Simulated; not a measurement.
A crystal relaxed with r2SCAN in a PAW code has space group Pm (No. 6) and a = 5.161 Å, b = 3.260 Å, c = 5.772 Å, β = 90.9°.

```csv
atom,site,x,y,z
Xx,1a,0.0013,0.0000,0.3225
Xx,1b,0.9967,0.5000,0.8467
Xx,1b,0.5105,0.5000,0.1643
Y,1a,0.5141,0.0000,0.6624
N,1a,0.6363,0.0000,0.2958
N,1b,0.6403,0.5000,0.8722
N,1b,0.1339,0.5000,0.1706
N,1a,0.0669,0.0000,0.6654
```

r2SCAN gives an indirect gap of 2.77 eV, from E to Γ; the least direct gap is 3.58 eV at Γ. HSE06 gives an indirect gap of 3.49 eV, from E to Γ; the least direct gap is 4.26 eV at Γ. Meshes: r2SCAN 6×8×4, HSE06 4×4×4. r2SCAN's ε∞ is a tensor with principal values 4.8, 5.1, 5.1.

Question: Which element is Xx?
A. Al
B. Tl
C. In
D. Ga

Answer: A. Xx is Al: YAl3N4, ordered on the wurtzite lattice (Pm) with 8 atoms a cell. Al has 4 N at 1.89–2.00 Å; Al has 4 N at 1.85–1.99 Å; Al has 4 N at 1.82–1.94 Å; Y has 4 N at 2.13–2.31 Å; N has 3 Al at 1.89–1.91 Å and 1 Y at 2.22 Å; N has 2 Al at 1.82–1.85 Å and 2 Y at 2.13 Å; N has 4 Al at 1.94–1.99 Å; N has 3 Al at 1.97–2.00 Å and 1 Y at 2.31 Å.

No spin polarisation and no zero-point or thermal motion; the cell was built from a prototype and may be hypothetical.

The meshes of the hybrids are coarse, so their gaps aren't converged to the digits shown.

Run times: 7 timed runs behind this (inputs of 8 atoms) needed 9.2 s to 2.2 min of wall time each (median 39 s), on 4 threads of Arm Neoverse V1. For example: r2SCAN single point, 14 s; r2SCAN relaxation, 39 s; HSE06 single point, 96 s. The times give a sense of scale, and aren't a controlled comparison. The hosts were shared with other jobs. The program was a development build.
